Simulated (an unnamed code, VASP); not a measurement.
This is a calculation of MnO for the unnamed code.

Contents of input.yaml:

```yaml
crystal:
  lattice:
    - [3.0085625742, 0.0, 0.0]
    - [-1.5042812922, 2.6054916139, 0.0]
    - [0.0, 0.0, 2.9362080183]
  atoms:
    - { symbol: Mn, position: [0.0, 0.0, 0.0], spin: 4.0 }
    - { symbol: O, position: [0.6666666667, 0.3333333333, 0.5] }
hamiltonian:
  xc: pbe
  pseudopotentials: { kind: paw }
magnetization:
  spin_polarized: true
kpoints:
  mp_grid: { grid: [10, 10, 9] }
scf:
  occupations: { method: fermi_dirac, width: 0.05 }
output:
  forces: true
  stress: true
  eigenvalues: true
```

Potentials or basis: unnamed-code PAW.

The run is started by

```console
$ dft run input.yaml --threads 1 --pin off --max-ram 3584MiB --backend cpu --events-out ev --progress --plain --runs-dir out
```

Task: Set up the same calculation for VASP 6.6.1. Potentials there: VASP PAW PBE potentials, release 64 (Mn_pv, O).

Result: As run (the cutoff follows the program's own potentials):

The input INCAR:

```
PREC = Accurate
ENCUT = 520
EDIFF = 1E-6
ISMEAR = -1
SIGMA = 0.05
LREAL = F
LASPH = T
NELM = 150
ALGO = Normal
ISIF = 2
LWAVE = F
LCHARG = F
ISPIN = 2
MAGMOM = 4 0
LORBIT = 11
LMAXMIX = 4
GGA = PE
NBANDS = 20
```

File KPOINTS:

```
regular mesh
0
Gamma
  10 10 9
```

Contents of POSCAR:

```
MnO
1.0
    3.0085625742      0.0000000000      0.0000000000
   -1.5042812922      2.6054916139      0.0000000000
    0.0000000000      0.0000000000      2.9362080183
Mn O
1 1
Direct
    0.0000000000      0.0000000000      0.0000000000
    0.6666666667      0.3333333333      0.5000000000
```

Potentials or basis: VASP PAW PBE potentials, release 64 (Mn_pv, O).

Run with:

```sh
$ cat potpaw_PBE.64/Mn_pv/POTCAR potpaw_PBE.64/O/POTCAR > POTCAR
$ mpirun -np 1 vasp_std > vasp.out
```

Both were run:

|  | VASP | unnamed code | unnamed code less VASP |
| --- | --- | --- | --- |
| gap on the k mesh at the Fermi level (eV) | none | none | - |
| pressure (GPa) | -4.2 | -4.4 | -0.16 |
| largest component of the traceless stress (GPa) | 11.65 | 11.63 | -0.020 |
| net moment per atom (μB) | 2.45 | 2.45 | 0.000 |
| size of the moment on the site where the two differ most (μB) | 4.39 | 4.13 | -0.256 |

Site moments also hang on the region over which each program counts them. A gap of «none» marks a metal or a gap that the smearing closes. The two sets of potentials don't hold the same shells in valence.

Caveats: a cell with one magnetic atom can't hold antiferromagnetic order, which such compounds often take; semilocal functionals often make such compounds metallic where correlation or magnetic order opens a gap, which also shifts bond lengths; the pressure holds a Pulay correction of +0.6 GPa for the finite cutoff (unnamed code).

Cost of the runs:

|  | unnamed code | VASP |
| --- | --- | --- |
| wall time | 6 s | not given |
| run on | 1 thread | 1 core |
| processor | Intel Xeon at 2.3 GHz | Intel Xeon Platinum 8488C (Sapphire Rapids) |
| launch command | `dft run input.yaml --threads 1 --pin off --max-ram 3584MiB --backend cpu --events-out ev --progress --plain --runs-dir out` | `mpirun -np 1 vasp_std > vasp.out` |

Each run was timed once on a shared host, so it is rough. A run may also have computed things that aren't shown. The unnamed code was a development build. These times show the scale of the cost.
